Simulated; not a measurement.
Calculated with an electronic-structure code: YInO₄, relaxation

Input:

```yaml
crystal:
  lattice:
    - [5.36342126, 0.01703001, 0.00586073]
    - [0.01752128, 5.67037559, 0.07047489]
    - [-0.57562108, 0.06381534, 5.29708359]
  atoms:
    - { symbol: "Y", position: [0.249458, 0.778436, 0.043849] }
    - { symbol: "Y", position: [0.753192, 0.237988, 0.015923] }
    - { symbol: O, position: [0.508601, 0.428059, 0.265475] }
    - { symbol: O, position: [0.004821, 0.427825, 0.727165] }
    - { symbol: O, position: [0.52461, 0.574636, 0.708987] }
    - { symbol: O, position: [0.979717, 0.587391, 0.2557] }
    - { symbol: In, position: [0.239084, 0.27603, 0.474709] }
    - { symbol: In, position: [0.769351, 0.727933, 0.514534] }
    - { symbol: O, position: [0.077384, 0.076212, 0.2398] }
    - { symbol: O, position: [0.437655, 0.074745, 0.74368] }
    - { symbol: O, position: [0.867438, 0.92689, 0.789738] }
    - { symbol: O, position: [0.588751, 0.936784, 0.225924] }
kpoints:
  mp_grid: { grid: [4, 3, 4], shift: [0.0, 0.5, 0.0] }
magnetization:
  spin_polarized: false
scf:
  occupations: { method: fermi_dirac, width: 0.1116 }
  lower_state_search: "off"
hamiltonian:
  pseudopotentials: { kind: paw }
  xc: r2scan
basis:
  ecutwfc: 500
  fft_grid_basis: typed
relax:
  max_steps: 40
output:
  forces: true
  stress: true
  eigenvalues: true
  bader: false
  populations: true
  elf: true
  write_potential: true
  volumetric_format: npy
  dos:
    e_range: [-12, 8]
    de: 0.05
    projected: { site_lists: { In: [In], O: [O], "Y": ["Y"] } }
  write_density: true
checkpoint:
  read: saved_state
```

The command:

```bash
dft run input.yaml --threads 2 --pin off --max-ram 3584MiB --backend cpu --events-out ev --progress --plain --runs-dir out
```

Origin of the cell: a known structure type with other elements, at an estimated volume, so it need not be a known compound.

The saved state is a converged single point of the same cell.

Steps:

```tsv
step	ΔF (meV/atom)	max force component (eV/Å)	SCF iterations	step was
1	0.0	3.772	7	accepted
2	-136.8	1.635	9	accepted
3	-179.3	0.321	9	accepted
4	-182.1	0.091	8	accepted
5	-182.3	0.092	7	accepted
6	-182.8	0.005	6	accepted
7	-182.8	0.005	2	accepted
```

Step 1, with forces in eV/Å:

```xyz
12
Lattice="5.363 0.017 0.006 0.018 5.670 0.070 -0.576 0.064 5.297" Properties=species:S:1:pos:R:3:forces:R:3 pbc="T T T" step=1
Y     1.326    4.421    0.289    0.206   -0.245   -1.308
Y     4.035    1.363    0.106   -0.268    0.799   -0.937
O     2.583    2.453    1.439   -0.556    0.805   -0.574
O    -0.385    2.472    3.882    0.249    0.241    0.642
O     2.416    3.313    3.799   -2.463   -1.385    1.937
O     5.118    3.364    1.402    0.908   -1.061   -0.556
In    1.014    1.600    2.535    1.285    3.772    2.718
In    3.843    4.174    2.781    0.775   -1.351   -3.102
O     0.278    0.449    1.276   -1.036   -2.719   -2.427
O     1.921    0.479    3.947   -0.203   -0.776    1.054
O     4.214    5.321    4.254    1.603    1.816    2.267
O     3.044    5.336    1.266   -0.500    0.104    0.286
```

Step 2, with forces in eV/Å:

```xyz
12
Lattice="5.363 0.017 0.006 0.018 5.670 0.070 -0.576 0.064 5.297" Properties=species:S:1:pos:R:3:forces:R:3 pbc="T T T" step=2
Y     1.338    4.394    0.154    0.222   -0.353   -0.834
Y     4.009    1.391    0.070    0.003    0.270   -0.395
O     2.478    2.574    1.327    0.191    0.299   -0.036
O    -0.313    2.540    4.019   -0.222    0.391   -0.140
O     2.336    3.255    3.910   -0.648   -0.599    0.589
O     5.189    3.261    1.347   -0.231   -0.605    0.414
In    1.034    1.686    2.604    0.555    1.635    0.939
In    3.844    4.073    2.751   -0.182   -0.716   -1.070
O     0.318    0.437    1.247   -0.413   -0.969   -0.522
O     1.847    0.444    4.040   -0.179   -0.264    0.120
O     4.338    5.363    4.216    0.588    0.640    0.381
O     2.988    5.326    1.291    0.317    0.271    0.553
```

Step 3, with forces in eV/Å:

```xyz
12
Lattice="5.363 0.017 0.006 0.018 5.670 0.070 -0.576 0.064 5.297" Properties=species:S:1:pos:R:3:forces:R:3 pbc="T T T" step=3
Y     1.354    4.305    0.066    0.024    0.321   -0.096
Y     4.025    1.432    0.016   -0.010   -0.312    0.094
O     2.548    2.666    1.378   -0.093   -0.051   -0.086
O    -0.391    2.688    4.005    0.015   -0.072    0.072
O     2.259    3.133    4.003    0.065    0.055    0.087
O     5.197    3.117    1.377   -0.022    0.064   -0.076
In    1.057    1.809    2.662   -0.046   -0.288    0.084
In    3.743    3.991    2.718    0.081    0.309   -0.073
O     0.356    0.363    1.268    0.027   -0.118    0.038
O     1.786    0.394    4.046   -0.008   -0.094   -0.031
O     4.449    5.442    4.108   -0.024    0.104   -0.047
O     3.024    5.405    1.329   -0.008    0.083    0.033
```

Step 4, with forces in eV/Å:

```xyz
12
Lattice="5.363 0.017 0.006 0.018 5.670 0.070 -0.576 0.064 5.297" Properties=species:S:1:pos:R:3:forces:R:3 pbc="T T T" step=4
Y     1.358    4.325    0.050   -0.009    0.031    0.032
Y     4.022    1.412    0.032    0.010   -0.030   -0.032
O     2.511    2.678    1.373    0.001    0.076    0.019
O    -0.376    2.704    4.011    0.031    0.091   -0.042
O     2.293    3.125    4.005    0.003   -0.085   -0.018
O     5.182    3.096    1.369   -0.034   -0.086    0.041
In    1.046    1.741    2.672    0.006    0.030   -0.005
In    3.760    4.060    2.707   -0.011   -0.029    0.005
O     0.287    0.277    1.313    0.038    0.060    0.033
O     1.858    0.329    4.016   -0.065    0.080   -0.044
O     4.518    5.525    4.066   -0.038   -0.065   -0.032
O     2.947    5.471    1.363    0.067   -0.074    0.045
```

Step 5, with forces in eV/Å:

```xyz
12
Lattice="5.363 0.017 0.006 0.018 5.670 0.070 -0.576 0.064 5.297" Properties=species:S:1:pos:R:3:forces:R:3 pbc="T T T" step=5
Y     1.356    4.339    0.057   -0.004   -0.002   -0.014
Y     4.026    1.399    0.025    0.001    0.002    0.012
O     2.507    2.702    1.371    0.004   -0.076   -0.029
O    -0.361    2.732    4.010   -0.047   -0.092    0.051
O     2.299    3.098    4.009   -0.010    0.086    0.027
O     5.166    3.070    1.369    0.051    0.087   -0.049
In    1.049    1.767    2.668   -0.005   -0.050    0.011
In    3.755    4.034    2.710    0.011    0.049   -0.010
O     0.329    0.299    1.309   -0.019   -0.060   -0.052
O     1.808    0.352    4.021    0.030   -0.061    0.042
O     4.476    5.502    4.071    0.021    0.063    0.052
O     2.997    5.450    1.358   -0.033    0.053   -0.041
```

Step 7, with forces in eV/Å:

```xyz
12
Lattice="5.363 0.017 0.006 0.018 5.670 0.070 -0.576 0.064 5.297" Properties=species:S:1:pos:R:3:forces:R:3 pbc="T T T" step=7
Y     1.356    4.334    0.055   -0.001    0.003    0.000
Y     4.024    1.404    0.027    0.001   -0.003    0.000
O     2.512    2.688    1.371   -0.001    0.001    0.002
O    -0.372    2.716    4.010    0.001    0.001    0.001
O     2.293    3.114    4.007    0.002   -0.002   -0.001
O     5.177    3.086    1.369    0.000   -0.003   -0.001
In    1.047    1.758    2.670   -0.001    0.003    0.001
In    3.758    4.044    2.709    0.001   -0.003   -0.002
O     0.317    0.293    1.307   -0.005    0.001   -0.003
O     1.822    0.346    4.022    0.005    0.001    0.001
O     4.488    5.509    4.072    0.005    0.001    0.003
O     2.983    5.455    1.357   -0.005    0.000   -0.001
```

```
Free energy lowered by  : 182.8 meV/atom
Final pressure          : -4.44 GPa
Relaxation steps listed : 7
```

Caveats: no spin, though holes on the anions or broken bonds may carry moments; the SCF threshold is looser than advised for a stress; the k mesh is coarse if the cell is a metal.

The run took 220 s of wall time on 2 CPU thread(s) of a shared host, from a saved density.
